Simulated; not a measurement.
All numbers below come from DFT PBE, scalar-relativistic, plane waves, PAW, and for the lanthanide a 4f-in-core norm-conserving potential. All cells share a 690 eV cutoff and Γ-centred k meshes spaced at most about 0.3 Å⁻¹ (about 0.25 or finer for metals, 2π included). No spin polarisation in the final relaxations.

Temperature and zero-point effects are left out. All come from trial cells, and lower structures may exist.

Question: Order these relaxed structures of Ho2Te3 by energy, lowest first, with the energy over the lowest of them.
A.

```xyz
10
Lattice="7.2381 0.0000 0.0000 0.0000 7.2381 0.0000 0.0000 0.0000 7.2381" Properties=species:S:1:pos:R:3 pbc="T T T"
Ho    1.8095    1.8095    1.8095
Ho    1.8095    5.4286    5.4286
Ho    5.4286    5.4286    1.8095
Ho    5.4286    1.8095    5.4286
Te    0.0000    3.6191    3.6191
Te    0.0000    3.6191    0.0000
Te    3.6191    0.0000    3.6191
Te    0.0000    0.0000    3.6191
Te    3.6191    0.0000    0.0000
Te    3.6191    3.6191    0.0000
```

B.

```xyz
5
Lattice="4.3657 0.0000 0.0000 -2.1828 3.7808 0.0000 0.0000 0.0000 11.3684" Properties=species:S:1:pos:R:3 pbc="T T T"
Ho    0.0000    2.5205    9.3680
Ho    2.1828    1.2603    2.0004
Te    0.0000    0.0000    0.0000
Te    0.0000    2.5205    3.5701
Te    2.1828    1.2603    7.7983
```

C.

```xyz
5
Lattice="5.7228 0.0000 0.0000 0.0000 5.7228 0.0000 0.0000 0.0000 5.7228" Properties=species:S:1:pos:R:3 pbc="T T T"
Ho    2.8614    2.8614    2.8614
Ho    0.0000    0.0000    0.0000
Te    2.8614    0.0000    0.0000
Te    0.0000    2.8614    0.0000
Te    0.0000    0.0000    2.8614
```

Answer: B (0 meV/atom), A (423 meV/atom), C (854 meV/atom). Forms: B P-3m1; A Pn-3m; C Pm-3m. Counting Te atoms around Ho (those within 1.25 times the shortest such distance or 1.15 times the sum of covalent radii, 1.27 where that leaves under three; the shortest distance is added where it exceeds 1.18 times the sum of covalent radii; a slash parts the counts of unlike sites): B has Ho 6; A has Ho 6; C has Ho 6/12 from 4.0 Å.

Weakly bound directions are ill-defined at this level, which has no dispersion term (P-3m1), and this can change margins and order among such cells. These runs have no spin–orbit coupling, which can matter for Te. Cells relaxed within their symmetry can be saddle points. Some structure types and database cells were kept out of the candidates from the start, so a known form may be missing.

The lanthanide is trivalent by construction, without f bands, f moments or other valences.

Time and hardware: 3 of the runs behind this (PBE cell relaxation; inputs of 5 to 10 atoms) took 1.7 to 6.2 min of wall time each, on one thread of Intel Xeon at 2.7 GHz. Launch command: `dft run input.yaml --threads 1 --pin off --max-ram 2560MiB --backend cpu --events-out ev --progress --plain --runs-dir out`. The hosts were shared, and the program was a development build.
